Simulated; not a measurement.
Level of theory: DFT PBE, scalar-relativistic, plane waves, PAW. All cells share a 420 eV cutoff and Γ-centred k meshes spaced about 0.3 Å⁻¹ or finer (0.25 for metals, 2π included). No spin polarisation.

All energies are static (0 K, no zero-point motion).

Two relaxed structures of LaZr2O2:

A. Space group Immm (No. 71), orthorhombic, a = 3.514 Å, b = 4.426 Å, c = 11.063 Å. La has 4 O at 2.58 Å, 10 Zr at 3.42–3.53 Å and 2 La at 3.51 Å; Zr has 4 O at 2.23–2.33 Å, 4 Zr at 3.11 Å, 5 La at 3.42–3.53 Å and 2 Zr at 3.51 Å; around O lie 4 Zr at 2.23–2.33 Å and 2 La at 2.58 Å.

B. Space group P-3m1 (No. 164), trigonal, a = 3.350 Å, c = 8.437 Å. La has 6 O at 2.53 Å, 6 La at 3.35 Å and 6 Zr at 3.50 Å; Zr has 3 O at 2.32 Å, 9 Zr at 3.25–3.35 Å and 3 La at 3.50 Å; around O lie 3 Zr at 2.32 Å and 3 La at 2.53 Å.

Task: Which form is favoured at zero pressure, and by what margin per atom?

Result: B is lower, by 32 meV/atom. A has space group Immm (No. 71), 17.2 Å³/atom and no gap on its mesh; B has space group P-3m1 (No. 164), 16.4 Å³/atom and no gap. Counting O atoms around La and Zr (those within 1.25 times the shortest such distance or 1.15 times the sum of covalent radii), A has La 4, Zr 4 and B has La 6, Zr 3. The denser one is the lower, and pressure would at first widen the difference. Both come from trial cells of a structure search, whose lowest cell (R-3m, 16.4 Å³/atom) lies 82 meV/atom below the lower of the two.

In Immm, P-3m1 an odd number of electrons in the primitive cell allows no gap without spin; a larger cell or a magnetic state could open one. Trial moments fell under 0.15 μB along the way in Immm and P-3m1; another start might hold them. With atoms moved at random, B came back. A had no clear such test and can be a saddle point. Some types were kept out of the candidates beforehand, so the set may lack a known form.

Wall times with 5 atoms in the input, where recorded: PBE single point (2 runs), 4.4 to 13 s each; PBE cell relaxation (3 runs), 32 to 98 s each. They ran on one thread of Intel Xeon 6975P-C (Granite Rapids). Launch command: `dft run input.yaml --threads 1 --pin off --max-ram 2560MiB --backend cpu --events-out ev --progress --plain --runs-dir out`. Each time covers all that its run computed. The hosts were shared with other jobs. The program was a development build.
